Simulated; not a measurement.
All numbers below come from DFT PBE, scalar-relativistic, plane waves, PAW. All cells share a 420 eV cutoff and Γ-centred k meshes spaced at most about 0.3 Å⁻¹ (about 0.25 or finer for metals, 2π included). No spin polarisation.

Each guess is relaxed in cell and atoms at zero pressure, on a coarse mesh first where it starts far from rest and then on a converged one. The steps can't lower the symmetry of the start, but it can rise. Energies are static (0 K, no zero-point motion).

Two unrelaxed guesses for MgBeTe3:

A.

```
Mg Be Te
1.0
     4.87046    0.00000    0.00000
     0.00000    4.87046    0.00000
     0.00000    0.00000    4.87046
Mg Be Te
1 1 3
Direct
  0.50000 0.50000 0.50000
  0.00000 0.00000 0.00000
  0.50000 0.00000 0.00000
  0.00000 0.50000 0.00000
  0.00000 0.00000 0.50000
```

B.

```
Mg Be Te
1.0
     4.10477    0.00000    0.00000
     0.00000    4.10477    0.00000
     0.00000    0.00000    7.42485
Mg Be Te
1 1 3
Direct
  0.00000 0.00000 0.00000
  0.50000 0.50000 0.50000
  0.50000 0.50000 0.76752
  0.50000 0.50000 0.23248
  0.00000 0.00000 0.50000
```

**Question.** Where do they end, and which end is lower?

**Answer.** B ends lower, by 0.31 eV/atom. A: Pm-3m at 23.1 Å³/atom → Pm-3m (cubic perovskite type) at 25.9 Å³/atom; B: P4/mmm at 25.0 Å³/atom → P4/mmm at 23.9 Å³/atom. Counting Te atoms around Be and Mg (those within 1.25 times the shortest such distance or 1.15 times the sum of covalent radii; the shortest distance is added where it is long for a bond), the end of A has Mg 12 from 3.6 Å, Be 6 and the end of B has Mg 8, Be 6. End of A. Conventional cell: a = 5.061 Å. Around Mg lie 12 Te at 3.58 Å; around Be lie 6 Te at 2.53 Å; Te is surrounded by 2 Be at 2.53 Å, 4 Mg at 3.58 Å and 8 Te at 3.58 Å. End of B. Conventional cell: a = 3.764 Å, c = 8.436 Å. Mg has 8 Te at 3.11 Å; Be is surrounded by 6 Te at 2.60–2.66 Å; around Te on a site of symmetry 4mm lie 1 Be at 2.60 Å and 4 Mg at 3.11 Å; 1 more site not described.

Ends held by symmetry can be saddle points. Neither end is the lowest form computed: that has space group Cm (No. 8) and lies 99 meV/atom below the better end. Spin–orbit coupling, which can matter for Te, is left out. Some types were kept out of the candidates beforehand, so the set may lack a known form.
